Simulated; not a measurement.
**Which arrangement of a defect in corundum Al2O3 is lowest?**

Calculated with an electronic-structure code (density functional theory, PAW, plane waves); no spin–orbit coupling unless a column names it. Supercell Al48O73, charge 0, a = 9.548 Å, b = 9.548 Å, c = 13.014 Å, α = 90.00°, β = 90.00°, γ = 120.00°, the single k point (¼, ¼, ¼) without its symmetry partners. All starts hold the same atoms, so total energies compare directly. Each was relaxed with PBEsol in a fixed cell; other functionals are single points on PBEsol atoms.

Starts (places in fractions of the cell):
- start 1: O started midway between two neighbours at (0.493, 0.583, 0.616)
- start 2: O started on an Al site and Al started in the widest void, 2.69 Å apart on the ideal sites at (0.500, 0.500, 0.352; 0.339, 0.176, 0.333)
- start 3: an added O started as a split pair with an O atom at (0.680, 0.514, 0.583)
- start 4: an added O started as a split pair with an Al atom at (0.500, 0.500, 0.352)
- start 5: O started in the widest void at (0.496, 0.490, 0.500)
- start 6: O started at a second open point at (0.502, 0.478, 0.507)

Task: Which start is likely to end lowest, and by about how much?

Result: PBEsol: start 1, start 4 (one structure), by 0.23 eV over the next; r²SCAN: start 1, start 4 (one structure), by 0.18 eV over the next; HSE06: start 1, start 4 (one structure), by 0.14 eV over the next.

| start | PBEsol energy above the lowest (eV) | r²SCAN energy above the lowest (eV) | HSE06 energy above the lowest (eV) | moment (μB; PBEsol, HSE06) | nearest atoms at the end (Å) |
| --- | --- | --- | --- | --- | --- |
| start 1 | 0.00 | 0.00 | 0.00 | 0 (no spin) | O 1.47, Al 1.87, Al 1.92, Al 2.22 |
| start 2 | 0.25 | 0.20 | 0.15 | 0 (no spin) | O 1.42, Al 1.74, Al 1.94, O 2.21 |
| start 3 | 0.25 | 0.20 | 0.15 | 0 (no spin) | O 1.43, Al 1.85, Al 1.85, Al 1.96 |
| start 4 | 0.00 | 0.00 | 0.00 | 0 (no spin) | O 1.47, Al 1.87, Al 1.92, Al 2.22 |
| start 5 | 0.23 | 0.18 | 0.14 | 0 (no spin) | O 1.43, Al 1.74, Al 1.93, O 2.21 |
| start 6 | 0.25 | 0.20 | 0.15 | 0 (no spin) | O 1.43, Al 1.74, Al 1.93, O 2.21 |

The functionals agree on the lowest. By HSE06 the Boltzmann weight of the second against the lowest is about 0.2 at 1000 K, before site counts and vibrations. In start 2, start 5 an atom moved over 1.2 Å, so the end is another structure than the start's name says. All ends ran without spin; a pair of light atoms that share a site can have a triplet below.

Nearest atoms count from the first placed atom, else from the first vacant site. Each end is a point of small forces, not tested as a minimum, and a lower structure may exist that no start reached.

Wall-clock times with 121 atoms in the input: r2SCAN single point (6 runs), 4.1 to 6.9 s each; PBEsol relaxation (6 runs), 12 to 28 s each; HSE06 single point (6 runs), 22 to 36 s each. They ran on one NVIDIA GB200 or GB300 GPU, with 8 threads of Arm Neoverse V2. Launch command of the longest: `dft run in.yaml --threads 8 --pin off --max-ram 118750MiB --runs-dir r --events-out ev --progress --plain --backend cuda --devices 0,`. Each time covers all that its run computed. The hosts were shared, and the program was a development build.
